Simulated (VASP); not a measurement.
A run of VASP 6.6.1 is set up as follows.

INCAR

```
SYSTEM = B97N98
PREC     = Accurate       ! precision mode
ENCUT    = 420            ! plane-wave cutoff, eV
EDIFF    = 1E-5           ! SCF threshold, eV
ISMEAR   = 0              ! smearing method
SIGMA    = 0.01           ! smearing width, eV
LREAL    = Auto         
LASPH    = .True.         ! aspherical terms in the spheres
NELM     = 80             ! most SCF steps
ALGO     = Fast           ! electronic algorithm
ISIF     = 2              ! what is computed and relaxed
LWAVE    = .False.        ! write WAVECAR
LCHARG   = .False.        ! write CHGCAR
ISPIN    = 2              ! spin polarisation
MAGMOM   = 0.66 0 0.66 0 0 0 0 0 0 0 0 0 0 0 0 0 0 0 0 0 0 0 0 0 0 0 0 0 0 0 0 0 0 0 0 0 0 0 0 0 0 0 0 0 0 0 0 0 0 0 0 0 0 0 0 0 0 0 0 0 0 0 0 0 0 0 0 0 0 0 0 0 0 0 0 0 0 0 0 0 0 0 0 0 0.66 0 0 0 0 0 0 0 0 0 0 0 0 0 0 0 0 0 0 0 0 0 0 0 0 0 0 0 0 0 0 0 0 0 0 0 0 0 0 0 0 0 0 0 0 0 0 0 0 0 0 0 0 0 0 0 0 0 0 0 0 0 0 0 0 0 0 0 0 0 0 0 0 0 0 0 0 0 0 0 0 0 0 0 0 0 0 0 0 0 0 0 0 0 0 0 0 0 0 0 0 0 0 0 0 0 0 0 0 0 0 ! initial moments
LORBIT   = 11             ! projections on sites
NUPDOWN  = 2              ! fixed moment
GGA      = PE             ! functional
IBRION   = 2              ! ionic algorithm
NSW      = 40             ! ionic steps
EDIFFG   = -0.01          ! ionic threshold
NELECT   = 782          
ISYM     = 0            
NCORE    = 1            
LUSENCCL = .False.
```

KPOINTS

```
regular mesh
0
Gamma
  1 1 1
  0 0 0
```

POSCAR

```
B97N98
1.0
   17.5840000000      0.0000000000      0.0000000000
   -8.7920000000     15.2281907001      0.0000000000
    0.0000000000      0.0000000000      6.6600000000
N B
98 97
Direct
    0.0952380952      0.0476190476      0.2500000000
    0.0476190476      0.0952380952      0.7500000000
    0.0952380952      0.1904761905      0.2500000000
    0.0476190476      0.2380952381      0.7500000000
    0.0952380952      0.3333333333      0.2500000000
    0.0476190476      0.3809523810      0.7500000000
[... 187 lines left out ...]
    0.9047619048      0.9523809524      0.2500000000
    0.9523809524      0.9047619048      0.7500000000
```

Potentials or basis: VASP PAW PBE potentials, release 64 (N, B).

Command:

```sh
$ cat potpaw_PBE.64/N/POTCAR potpaw_PBE.64/B/POTCAR > POTCAR
$ mpirun -np 1 vasp_gam > vasp.out
```

**Question.** What does it give for the energy gained by relaxing?

**Answer.** 2.6 meV/atom.

Step by step:
| step | energy change (eV) | largest force (eV/Å) | pressure (GPa) |
| --- | --- | --- | --- |
| 1 | 0.0000 | 2.3805 | -0.06 |
| 2 | 2.9413 | 6.2153 | 1.11 |
| 3 | -0.4211 | 0.9375 | 0.07 |
| 4 | -0.3712 | 0.8389 | 0.27 |
| 5 | -0.4748 | 0.2924 | 0.15 |
| 6 | -0.4864 | 0.2869 | 0.22 |
| 7 | -0.4910 | 0.1760 | 0.20 |
| 8 | -0.4961 | 0.1429 | 0.24 |
| 9 | -0.4969 | 0.0907 | 0.23 |
| 10 | -0.4995 | 0.0582 | 0.25 |
| 11 | -0.4996 | 0.0562 | 0.24 |
| 12 | -0.5007 | 0.0434 | 0.26 |
| 13 | -0.5008 | 0.0329 | 0.25 |
| 14 | -0.5013 | 0.0335 | 0.26 |
| 15 | -0.5013 | 0.0295 | 0.26 |
| 16 | -0.5017 | 0.0252 | 0.26 |
| 17 | -0.5017 | 0.0250 | 0.26 |
| 18 | -0.5018 | 0.0125 | 0.27 |
| 19 | -0.5018 | 0.0115 | 0.27 |
| 20 | -0.5018 | 0.0092 | 0.27 |

Caveat: the cell carries a net charge on a neutralising background, which shifts energy and pressure; the cell is charged against a uniform background, so pressure and absolute levels hang on convention; the cutoff is under 1.25 times the usual one of these potentials, so pressure, stress and relaxed cells hold a basis-set (Pulay) error; the total moment is fixed, so each spin has its own Fermi level.

Timing: the PBE relaxation behind this (195 atoms in its input) needed 72 min of wall time on one NVIDIA H100 GPU, with one MPI rank of AMD EPYC 7R13 (Zen 3). The host and GPU were shared with other jobs.
